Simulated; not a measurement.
All numbers below come from DFT PBE, scalar-relativistic, plane waves, PAW. All cells share a 420 eV cutoff and Γ-centred k meshes spaced at most about 0.3 Å⁻¹ (about 0.25 or finer for metals, 2π included). No spin polarisation.

All energies are static (0 K, no zero-point motion).

Two relaxed structures of Y₄F₃:

1.

```xyz
7
Lattice="5.4370 0.0000 0.0000 0.0000 5.4370 0.0000 0.0000 0.0000 5.4370" Properties=species:S:1:pos:R:3 pbc="T T T"
Y     4.0917    1.3452    1.3452
Y     1.3452    4.0917    1.3452
Y     1.3452    1.3452    4.0917
Y     4.0917    4.0917    4.0917
F     0.0000    0.0000    2.7185
F     2.7185    0.0000    0.0000
F     0.0000    2.7185    0.0000
```

2.

```xyz
7
Lattice="5.4092 0.0000 0.0000 0.0000 5.4092 0.0000 0.0000 0.0000 5.3328" Properties=species:S:1:pos:R:3 pbc="T T T"
Y     1.3756    1.3756    1.3476
Y     4.0336    4.0336    1.3476
Y     4.0336    1.3756    3.9852
Y     1.3756    4.0336    3.9852
F     0.0000    0.0000    0.0000
F     0.0000    0.0000    2.6664
F     2.7046    2.7046    0.0000
```

**Question.** Which would you expect to be lower, and how large is the difference?

**Answer.** Cell 2 is lower, by 125 meV/atom. Cell 1 has space group P-43m (No. 215), 23.0 Å³/atom and no gap on its mesh; cell 2 has space group P-42m (No. 111), 22.3 Å³/atom and no gap. The denser one is the lower, and pressure would at first widen the difference. In cell 1, around Y lie 3 F at 2.35 Å; F is surrounded by 4 Y at 2.35 Å. In cell 2, Y has 3 F at 2.31–2.37 Å; F on its first site is surrounded by 4 Y at 2.37 Å and 2 F at 2.67 Å; around F on its second site lie 4 Y at 2.35 Å and 2 F at 2.67 Å; 1 more site not described. Both come from invented guesses.

In P-43m, P-42m an odd number of electrons in the primitive cell allows no gap without spin; a larger cell or a magnetic state could open one. A magnetic state wasn't ruled out in cells without spin, among them P-43m, P-42m. Cells relaxed within their symmetry can be saddle points.
